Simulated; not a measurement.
Computed with DFT PBE, scalar-relativistic, plane waves, PAW. All cells share a 420 eV cutoff and Γ-centred k meshes spaced about 0.3 Å⁻¹ or finer (0.25 for metals, 2π included). No spin polarisation.

This relaxed TaAl₂F cell comes from a structure search over trial cells.

```
Ta Al F
1.0
     1.51241    0.87319    7.98690
    -1.51241    0.87319    7.98690
     0.00000   -1.74638    7.98690
Ta Al F
1 2 1
Direct
  0.00000 0.00000 0.00000
  0.42228 0.42228 0.42228
  0.57772 0.57772 0.57772
  0.50000 0.50000 0.50000
```

Task: Is this structure dynamically stable?

Result: As far as tested, yes. The phonons at Γ show no imaginary mode. (Phonon run: 12×12×12 k mesh, Gaussian smearing of 0.10 eV.) After random moves of the atoms it relaxes back. Other q points weren't tested. The optical modes at Γ run from 127 to 493 cm⁻¹. Ta has 6 Al at 2.76 Å and 6 Ta at 3.02 Å; Al has 1 F at 1.86 Å, 3 Ta at 2.76 Å and 6 Al at 3.02 Å; F has 2 Al at 1.86 Å.

Spin–orbit coupling, which can matter for Ta, is left out. Phonons of metals hang on the k mesh and the smearing.

Wall-clock times, where recorded: PBE cell relaxation (4 atoms), 54 s on one thread; PBE phonon run, 5.8 min on 3 threads. They ran on Intel Xeon Platinum 8259CL (Skylake/Cascade Lake). Each time covers all that its run computed. The hosts were shared, and the program was a development build.
